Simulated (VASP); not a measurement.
# TlBr: self-consistent run

TlBr, molecule in box, 2 atoms in the cell. PBEsol; PAW potentials Br, Tl_d (PBE set).

The cell is changed on purpose: last atom moved by 0.04 Å along z.

What the run is for: forces.

## Input

INCAR:
```
GGA = PS
ISMEAR = 0
SIGMA = 0.03
LWAVE = False
LCHARG = False
ISIF = 0
PREC = Accurate
LASPH = True
LREAL = False
ALGO = Normal
EDIFF = 1E-8
NELM = 120
GGA_COMPAT = False
ENCUT = 520
EFERMI = MIDGAP
NELMDL = -8
NBANDS = 30
ADDGRID = False
```

KPOINTS:
```
k-points
0
Gamma
  1 1 1
```

POSCAR:
```
TlBr
1.0
    9.0000000000      0.0000000000      0.0000000000
    0.0000000000      9.0000000000      0.0000000000
    0.0000000000      0.0000000000     12.0000000000
Br Tl
1 1
Direct
    0.5014444400      0.5023333300      0.3937420400
    0.5014444400      0.5023333300      0.6152579500
```

Commands:
```
cat potpaw_PBE.64/Br/POTCAR potpaw_PBE.64/Tl_d/POTCAR > POTCAR
mpirun -np 1 vasp_gam > vasp.out
```

## Result

- Gap on the mesh (eV): 3.822
- Fermi level (eV): -3.844

Levels at the zone centre (eV from the valence top there):

| 1 | 2 | 3 |
|---|---|---|
| 0.000 | 0.000 | 3.822 |

The largest force is 0.169 eV/A.

VASP 6.6.1 took 115 s on 1 core (Intel Xeon Platinum 8488C (Sapphire Rapids)), a shared host.
